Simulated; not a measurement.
# BaCr2As2: the cost of one run

Program: an electronic-structure code. Level of theory: DFT PBE, scalar-relativistic, plane waves, PAW. These are calculated values, not measurements.

### Step 1. The starting structure

The structure is tetragonal, space group I4/mmm (No. 139). Conventional cell: a = 4.108 Å, b = 4.108 Å, c = 13.010 Å, α = 90.00°, β = 90.00°, γ = 90.00°. Around Ba (site symmetry 4/mmm) lie 8 As at 3.48 Å and 8 Cr at 3.85 Å. Cr (site symmetry -4m2) has 4 As at 2.45 Å as nearest neighbours. As (site symmetry 4mm) has 4 Cr at 2.45 Å and 4 Ba at 3.48 Å as nearest neighbours.

As a file:

```
CELL_PARAMETERS angstrom
-2.05400 2.05400 6.50498
2.05400 -2.05400 6.50498
2.05400 2.05400 -6.50498
ATOMIC_POSITIONS crystal
Ba 0.00000 0.00000 0.00000
Cr 0.75000 0.25000 0.50000
Cr 0.25000 0.75000 0.50000
As 0.35267 0.35267 0.00000
As 0.64733 0.64733 0.00000
```

This cell comes from an earlier session at PBE: 21.955 Å³/atom at 0.00 GPa, on a 14×14×14 mesh.

### Step 2. Antiferromagnetic, in the cell as typed

input.yaml

```yaml
crystal:
  lattice:
    - [-2.0540012884, 2.0540012884, 6.504981521]
    - [2.0540012884, -2.0540012884, 6.504981521]
    - [2.0540012884, 2.0540012884, -6.504981521]
  atoms:
    - { symbol: Ba, position: [0.0, 0.0, 0.0] }
    - { symbol: Cr, position: [0.75, 0.25, 0.5], spin: 2.0 }
    - { symbol: Cr, position: [0.25, 0.75, 0.5], spin: -2.0 }
    - { symbol: As, position: [0.3526723605, 0.3526723605, 0.0] }
    - { symbol: As, position: [0.6473276395, 0.6473276395, 0.0] }
basis:
  ecutwfc: 420
  ecutrho_ratio: 4
kpoints:
  mp_grid: { grid: [14, 14, 14] }
hamiltonian:
  xc: pbe
scf:
  occupations: { method: gaussian, width: 0.05 }
  lower_state_search: "off"
output:
  forces: true
  stress: true
  eigenvalues: true
  populations: true
magnetization:
  spin_polarized: true
```

Started as:

```bash
dft run input.yaml --threads 2 --pin off --max-ram 5120MiB --backend cpu --events-out ev --progress --plain --runs-dir out
```

**Question.** How long does this run take on 2 threads of Intel Xeon 6975P-C (Granite Rapids), shared host, and how much memory does it need?

About 2.9 min, with a peak of 1.7 GiB.
